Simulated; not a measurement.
**Two states of VClO**

```yaml
crystal:
  lattice:
    - [7.74554, 0.00000, 0.00000]
    - [-0.06032, -3.52488, 0.00000]
    - [0.00000, 0.00000, 16.47281]
  atoms:
    - { symbol: V, position: [0.07826, 0.51460, 0.05177] }
    - { symbol: V, position: [0.94293, 0.00785, 0.16356] }
    - { symbol: O, position: [0.94622, 0.00867, 0.05555] }
    - { symbol: O, position: [0.06529, 0.49283, 0.16191] }
    - { symbol: Cl, position: [0.31721, 0.99202, 0.05326] }
    - { symbol: Cl, position: [0.71455, 0.47386, 0.16819] }
```

Method: PBE, with U_eff = 4.96 eV on V d (atomic projectors); PAW, plane waves to 420 eV, 3×5×1 (shifted by 0, 0.5, 0 steps) mesh, fermi-dirac occupations (width 0.1 eV), atoms fixed.

State A: V1 up, V2 up (collinear spin). State B: V1 up, V2 down (collinear spin).

**Question.** Compare the two self-consistent states.

**Answer.** State A is lower by 8.7 meV an atom at zero smearing.

```tsv
state	free energy (meV/atom)	largest moment in a small sphere (μB)	net moment (μB/cell)	gap on mesh (eV)	pressure (GPa)	largest force (eV/Å)
A	0.0	1.54	4.00	1.80	1.1	3.52
B	8.7	1.43	0.00	2.13	1.1	3.48
```

Origin: a slab in vacuum, so it need not be a known compound. Caveats: the exchange-correlation potential is rough where the density is thin; an odd or shifted mesh can miss the band edges, so this level's true gap may be smaller; atoms or cell far from equilibrium; stress is the mean over slab and vacuum.

Run times: of two timed runs behind this (inputs of 6 atoms), the shorter took 24 s of wall time and the longer 88 s, on one thread (processor not recorded). The program was a development build.
